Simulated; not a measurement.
# AlGaO₃ (corundum sites, R3c): zone-centre phonons and dielectric response

Perturbation theory with PBEsol in a PAW code on the PBEsol cell, ground state and force constants on a 6×6×6 mesh. These are computed values for a spin-unpolarised cell that may be hypothetical; none is a measurement.

The symmetry is R3c (No. 161, trigonal); conventional cell a = 4.888 Å, c = 13.200 Å, 9.10 Å³ an atom. Al has 6 O at 1.88–1.97 Å; Ga has 6 O at 1.92–2.09 Å; O has 2 Al at 1.88–1.97 Å and 2 Ga at 1.92–2.09 Å.

Space group R3c:H (No. 161). a = 4.888 Å, b = 4.888 Å, c = 13.200 Å, α = 90.00°, β = 90.00°, γ = 120.00°
```json
{"atom": "Al", "site": "6a", "symmetry": "3.", "x": "0.0000", "y": "0.0000", "z": "0.1495"}
{"atom": "Ga", "site": "6a", "symmetry": "3.", "x": "0.3333", "y": "0.6667", "z": "0.0252"}
{"atom": "O", "site": "18b", "symmetry": "1", "x": "0.2947", "y": "0.3130", "z": "0.2473"}
```

Optical modes without the longitudinal term:
```tsv
ω (cm⁻¹)	degeneracy	IR intensity, summed over the level ((D/Å)²/amu)
189	1	0.00
237	2	0.12
243	1	15.21
301	2	16.47
339	2	0.27
380	1	25.77
384	2	9.61
411	2	6.84
472	2	28.12
485	1	0.00
489	1	0.00
528	2	58.19
538	1	15.19
579	2	2.77
592	1	4.22
628	1	0.00
694	2	0.40
702	1	0.00
```

All optical modes at Γ are real, from 189 to 702 cm⁻¹ without the longitudinal term; this says nothing of other wave vectors. With the long-range field the highest mode reaches 780 cm⁻¹. Of the real levels 13 are infrared active, the strongest at 528 cm⁻¹.

The electronic dielectric tensor ε∞ is 3.88 along x and y, 3.77 along z. With the ions relaxed, ε⁰ is 11.3 along x and y, 15.5 along z. Born charges, averaged over directions: Al +3.02, Ga +3.22, O -2.08 e. The program notes that the ground state's band table doesn't vouch for all the bands that the response reads.

For comparison, on the r2SCAN cell the mean ε∞ is 3.52 with r2SCAN (ground state on 6×6×6; least gap 4.81 eV).

Time and hardware: 7 timed runs behind this took 11 to 69 s of wall time each (median 38 s), on 2 threads of AMD EPYC 7R13 (Zen 3), plus one NVIDIA H100 GPU for 2 of the runs. Among them: PBE band structure (10 atoms), 11 s on 2 threads; r2SCAN single point (10 atoms), 15 s on 2 threads; PBEsol relaxation (10 atoms), 37 s on 2 threads; PBEsol phonon run, 55 s on one NVIDIA H100 GPU, with 2 threads; PBE relaxation (10 atoms), 58 s on 2 threads; r2SCAN relaxation (10 atoms), 69 s on 2 threads. The times give a sense of scale, and aren't a controlled comparison. The hosts were shared with other jobs. The program was a development build.
